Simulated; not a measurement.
## Zr started on a Sn site in rocksalt SnTe, 64 atoms, charge 0

Method: DFT, PBEsol, PAW, plane waves.

Command:

```sh
dft run in.yaml --threads 8 --pin off --max-ram 118750MiB --runs-dir r --events-out ev --progress --plain --backend cuda --devices 0, --max-vram 170GiB
```

The input less its lattice and atoms:

```yaml
crystal:
  symmetry: { detect: false }
kpoints:
  mp_grid: { grid: [1, 1, 1], shift: [0.25, 0.25, 0.25] }
hamiltonian:
  xc: pbesol
scf:
  occupations: { method: fermi_dirac, width: 0.01 }
relax:
  f_tol: 0.03
  max_steps: 80
  escape_saddle: false
  adjacent_minimum: "off"
output:
  forces: true
  eigenvalues: true
  populations: true
```

Start:

```
Te Sn Zr
1.0
    12.56900    0.00000    0.00000
     0.00000   12.56900    0.00000
     0.00000    0.00000   12.56900
Te Sn Zr
32 31 1
Direct
  0.24950 0.00223 0.99951
  0.24585 0.99916 0.50188
  0.25135 0.50238 0.00093
  0.24768 0.50011 0.49884
  0.75069 0.99913 0.99908
  0.75160 0.99967 0.49877
  0.75293 0.50016 0.99877
  0.75062 0.50073 0.49902
  0.00033 0.24747 0.00195
  0.99997 0.25352 0.50050
  0.00237 0.75141 0.00107
  0.99852 0.74932 0.50037
  0.50256 0.24981 0.00160
  0.49827 0.25172 0.50056
  0.50033 0.74845 0.99932
  0.49760 0.75211 0.50052
  0.99921 0.99883 0.24953
  0.99982 0.00071 0.74788
  0.00024 0.49948 0.24889
  0.99791 0.50050 0.75010
  0.50135 0.99980 0.24981
  0.49842 0.99678 0.75108
  0.49930 0.49800 0.25103
  0.49883 0.50149 0.74866
  0.24756 0.25043 0.25261
  0.24810 0.24859 0.74858
  0.24982 0.75096 0.25059
  0.25233 0.74662 0.75196
  0.75054 0.24740 0.25097
  0.74913 0.25076 0.75309
  0.75359 0.74810 0.25098
  0.74782 0.74930 0.75024
  0.00124 0.99965 0.99891
  0.00022 0.00198 0.49851
  0.99691 0.49819 0.99976
  0.99971 0.49806 0.50072
  0.50115 0.00007 0.00074
  0.49984 0.99986 0.49908
  0.49857 0.49755 0.00102
  0.24882 0.25176 0.00263
  0.24911 0.25145 0.49991
  0.25099 0.74892 0.99904
  0.25014 0.75192 0.49877
  0.74701 0.24942 0.00087
  0.74950 0.24896 0.50120
  0.74987 0.75058 0.00174
  0.74921 0.74980 0.49888
  0.24758 0.00075 0.25194
  0.24955 0.00002 0.74791
  0.25207 0.49982 0.24970
  0.25142 0.50177 0.74969
  0.75111 0.00107 0.24875
  0.75078 0.99742 0.75010
  0.74873 0.50056 0.25022
  0.75096 0.50155 0.74943
  0.00356 0.25095 0.25084
  0.00248 0.24795 0.75224
  0.99956 0.74871 0.24964
  0.99965 0.75187 0.74824
  0.49772 0.25279 0.25127
  0.49959 0.24958 0.75039
  0.50005 0.74945 0.25143
  0.49973 0.74833 0.74972
  0.50101 0.50022 0.50164
```

Steps:

| step | energy less the first (eV) | largest force component (eV/Å) |
| --- | --- | --- |
| start | 0.000 | 1.003 |
| 1 | -0.728 | 0.124 |
| 2 | -0.757 | 0.051 |
| 3 | -0.760 | 0.032 |
| 4 | -0.762 | 0.026 |

A structure on the way, about -0.73 eV from the start:

```xyz
64
Lattice="12.5690 0.0000 0.0000 0.0000 12.5690 0.0000 0.0000 0.0000 12.5690" Properties=species:S:1:pos:R:3 pbc="T T T"
Te    3.1495    0.0134    0.0006
Te    3.1247    0.0053    6.2915
Te    3.1539    6.2987    0.0051
Te    3.3116    6.2866    6.2900
Te    9.4268   12.5677   12.5640
Te    9.4183   12.5663    6.2775
Te    9.4396    6.2803   12.5602
Te    9.2379    6.2785    6.2770
Te    0.0036    3.1418    0.0096
Te   12.5640    3.1490    6.2950
Te    0.0176    9.4176    0.0057
Te   12.5541    9.4325    6.2910
Te    6.2909    3.1321    0.0180
Te    6.2758    3.3404    6.2968
Te    6.2976    9.4182    0.0005
Te    6.2640    9.2621    6.2856
Te   12.5664   12.5600    3.1406
Te   12.5654    0.0059    9.4112
Te    0.0048    6.2782    3.1394
Te   12.5549    6.2884    9.4245
Te    6.2860   12.5659    3.1457
Te    6.2772   12.5539    9.4327
Te    6.2907    6.2816    3.3277
Te    6.2721    6.2749    9.2361
Te    3.1334    3.1461    3.1501
Te    3.1310    3.1256    9.4305
Te    3.1515    9.4324    3.1498
Te    3.1421    9.4108    9.4384
Te    9.4206    3.1235    3.1572
Te    9.4167    3.1433    9.4435
Te    9.4416    9.4092    3.1460
Te    9.4267    9.4258    9.4338
Sn    0.0175   12.5586   12.5617
Sn   12.5647    0.0078    6.2687
Sn   12.5422    6.2665   12.5661
Sn   12.5644    6.2780    6.2902
Sn    6.2875   12.5588    0.0050
Sn    6.2867   12.5653    6.2800
Sn    6.2681    6.2702    0.0059
Sn    3.1162    3.1386    0.0148
Sn    3.1218    3.1478    6.2968
Sn    3.1420    9.4334   12.5619
Sn    3.1286    9.4514    6.2718
Sn    9.4107    3.1330    0.0095
Sn    9.4255    3.1285    6.2978
Sn    9.4354    9.4343    0.0088
Sn    9.4328    9.4360    6.2812
Sn    3.1228    0.0001    3.1359
Sn    3.1404    0.0040    9.4288
Sn    3.1391    6.2924    3.1318
Sn    3.1433    6.2973    9.4304
Sn    9.4338    0.0131    3.1318
Sn    9.4345   12.5579    9.4297
Sn    9.4364    6.2839    3.1343
Sn    9.4517    6.2890    9.4361
Sn    0.0123    3.1439    3.1451
Sn    0.0144    3.1318    9.4536
Sn    0.0011    9.4223    3.1301
Sn   12.5650    9.4402    9.4193
Sn    6.2800    3.1418    3.1471
Sn    6.2900    3.1255    9.4371
Sn    6.2808    9.4422    3.1426
Sn    6.2834    9.4307    9.4430
Zr    6.2924    6.2885    6.2995
```

End:

```xyz
64
Lattice="12.5690 0.0000 0.0000 0.0000 12.5690 0.0000 0.0000 0.0000 12.5690" Properties=species:S:1:pos:R:3 pbc="T T T"
Te    3.1415   12.5482   12.5535
Te    3.1510   12.5628    6.2699
Te    3.1497    6.2631   12.5655
Te    3.3360    6.2787    6.2838
Te    9.4231    0.0196    0.0222
Te    9.4175    0.0050    6.3073
Te    9.4176    6.3038    0.0099
Te    9.2238    6.2886    6.2912
Te   12.5478    3.1425   12.5524
Te   12.5634    3.1516    6.2684
Te    0.0174    9.4244    0.0217
Te    0.0042    9.4179    6.3065
Te    6.2646    3.1515   12.5674
Te    6.2780    3.3386    6.2834
Te    6.3024    9.4179    0.0079
Te    6.2862    9.2271    6.2909
Te   12.5492   12.5493    3.1464
Te    0.0173    0.0209    9.4275
Te   12.5617    6.2646    3.1539
Te    0.0048    6.3047    9.4214
Te    6.2651   12.5625    3.1550
Te    6.3022    0.0057    9.4223
Te    6.2792    6.2791    3.3413
Te    6.2867    6.2889    9.2295
Te    3.1155    3.1152    3.1189
Te    3.1400    3.1421    9.4042
Te    3.1404    9.3991    3.1433
Te    3.1663    9.4273    9.4301
Te    9.4001    3.1413    3.1437
Te    9.4255    3.1699    9.4288
Te    9.4264    9.4271    3.1704
Te    9.4501    9.4518    9.4542
Sn   12.5630   12.5631    0.0009
Sn    0.0011   12.5685    6.2870
Sn   12.5674    6.2844    0.0011
Sn   12.5666    6.2825    6.2885
Sn    6.2825   12.5686    0.0046
Sn    6.2840   12.5613    6.2861
Sn    6.2800    6.2832    0.0021
Sn    3.1016    3.1010   12.5320
Sn    3.1085    3.1118    6.2510
Sn    3.1442    9.4159   12.5660
Sn    3.1435    9.4229    6.2863
Sn    9.4151    3.1464    0.0013
Sn    9.4265    3.1407    6.2890
Sn    9.4655    9.4694    0.0464
Sn    9.4556    9.4550    6.3190
Sn    3.1025   12.5305    3.1081
Sn    3.1479   12.5669    9.4211
Sn    3.1065    6.2515    3.1125
Sn    3.1526    6.2877    9.4150
Sn    9.4181   12.5668    3.1504
Sn    9.4677    0.0408    9.4739
Sn    9.4128    6.2876    3.1564
Sn    9.4610    6.3158    9.4642
Sn   12.5291    3.1018    3.1073
Sn   12.5689    3.1487    9.4219
Sn   12.5624    9.4188    3.1507
Sn    0.0426    9.4680    9.4712
Sn    6.2474    3.1109    3.1132
Sn    6.2863    3.1424    9.4281
Sn    6.2840    9.4246    3.1482
Sn    6.3159    9.4557    9.4589
Zr    6.2797    6.2824    6.2855
```

Self-consistency was reached.

Time: 5.9 s of wall time on one NVIDIA GB200 with 8 processor threads, on a host shared with other runs; peak host memory 2.3 GiB.

**Question.** How much energy did the relaxation gain, and which atom moved most?

**Answer.** 0.76 eV in 4 steps, from a start with small random displacements; atom 16 (Te) moved 0.23 Å, the median atom 0.05 Å (drift of the whole cell removed).

The run had no spin, and a state with a moment may lie lower. The one k point has no symmetry partners, which can distort the end along one axis.
